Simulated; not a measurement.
**Li2CaSiO4: a short molecular-dynamics run**

What does Li2CaSiO4 do over 20 steps of 1.5 fs under a Langevin thermostat at 900 K? The cell is a slab of 16 atoms, taken as it stands, without a relaxation.

Program: an electronic-structure code. Level of theory: DFT PBE, plane waves, PAW, scalar-relativistic, no spin polarisation. These are calculated values, not measurements.

**1. The system as given**

The cell holds 16 atoms (Ca2Li4O8Si2): a = 4.819 Å, b = 4.665 Å, c = 16.696 Å, α = 90.00°, β = 90.00°, γ = 61.73°.

Structure file:

```xyz
16
Lattice="4.8189 0.0000 0.0000 2.2098 -4.1087 0.0000 0.0000 0.0000 16.6958" Properties=species:S:1:pos:R:3 pbc="T T T"
Si    4.6611   -2.5491    3.5661
Si    2.1585   -1.0629    7.5616
Ca    2.5564   -1.5676    1.5040
Ca    6.8676   -3.9180    5.6177
O     4.7681   -1.1562    0.7169
O     4.3812   -3.3576    4.8972
O     4.2068   -1.2274    3.7015
O     3.6994   -3.6913    7.6578
O     1.6555   -2.4580    3.2941
O     3.8671   -0.9277    7.3472
O     4.0936   -3.3494    2.2065
O     1.5806   -1.6367    6.3434
Li    4.8816   -2.7790    0.4673
Li    2.5119   -1.3925    4.5125
Li    2.3502   -4.0797    2.4230
Li    4.5150   -2.5002    6.5691
```

**2. Molecular dynamics**

Contents of input.yaml:

```yaml
crystal:
  lattice:
    - [4.818917, 0.0, 0.0]
    - [2.209804, -4.108725, 0.0]
    - [0.0, 0.0, 16.695845]
  atoms:
    - { symbol: Si, position: [0.682742, 0.620421, 0.21359] }
    - { symbol: Si, position: [0.329294, 0.258687, 0.452902] }
    - { symbol: Ca, position: [0.355534, 0.38152, 0.090083] }
    - { symbol: Ca, position: [0.987853, 0.953589, 0.336471] }
    - { symbol: O, position: [0.860417, 0.281406, 0.04294] }
    - { symbol: O, position: [0.534437, 0.817182, 0.293318] }
    - { symbol: O, position: [0.735981, 0.298738, 0.2217] }
    - { symbol: O, position: [0.35571, 0.898408, 0.458663] }
    - { symbol: O, position: [0.069204, 0.598232, 0.1973] }
    - { symbol: O, position: [0.698953, 0.225788, 0.440061] }
    - { symbol: O, position: [0.475661, 0.815197, 0.132156] }
    - { symbol: O, position: [0.145327, 0.398359, 0.379936] }
    - { symbol: Li, position: [0.70284, 0.67636, 0.027988] }
    - { symbol: Li, position: [0.365841, 0.338908, 0.270279] }
    - { symbol: Li, position: [0.032383, 0.992924, 0.145123] }
    - { symbol: Li, position: [0.657893, 0.608501, 0.393457] }
kpoints:
  mp_grid: { grid: [4, 4, 1] }
magnetization:
  spin_polarized: false
scf:
  occupations: { method: gaussian, width: 0.1 }
hamiltonian:
  pseudopotentials: { kind: paw }
  xc: pbe
basis:
  ecutwfc: 420
md:
  timestep: 1.5
  n_steps: 20
  ensemble: nvt_langevin
  temperature: 900.0
  initial_velocities: maxwell_boltzmann
  seed: 591543
```

Started as:

```console
> dft run input.yaml --threads 2 --pin off --max-ram 2560MiB --backend cpu --events-out ev --progress --plain --runs-dir out
```

Q: Predict the outcome of this session. Wanted: temperature, first and last step; temperature, second half; potential energy, second half; mean square displacement, second half.

As calculated:

| quantity | value |
| --- | --- |
| length | 20 steps of 1.5 fs |
| temperature, first and last step | 844 and 1441 K |
| temperature, second half | mean 1250 K, from 1055 to 1464 K |
| potential energy, second half | -70 meV/atom from the start |
| mean square displacement, second half | Li 0.094, O 0.064, Si 0.052, Ca 0.010 Å² |

What this shows: Against a set 900 K the second half averages 1250 K, going from 1136 to 1441 K over that half; the potential energy of that half lies 70 meV/atom under the start, so the atoms have moved to lower-lying arrangements, and the energy set free heats the cell. The farthest move is 0.54 Å against a mean nearest distance of 1.7 Å: a large displacement, and the run is too short to tell whether atoms leave their places. A run of 30 fs with 16 atoms shows the motion but fixes no equilibrium value.

Timing: the run behind this (16 atoms in its input) took 2 min on 2 threads of Arm Neoverse V2, with a peak memory of 0.72 GiB. The host was shared, so the time is rough. The program was a development build.
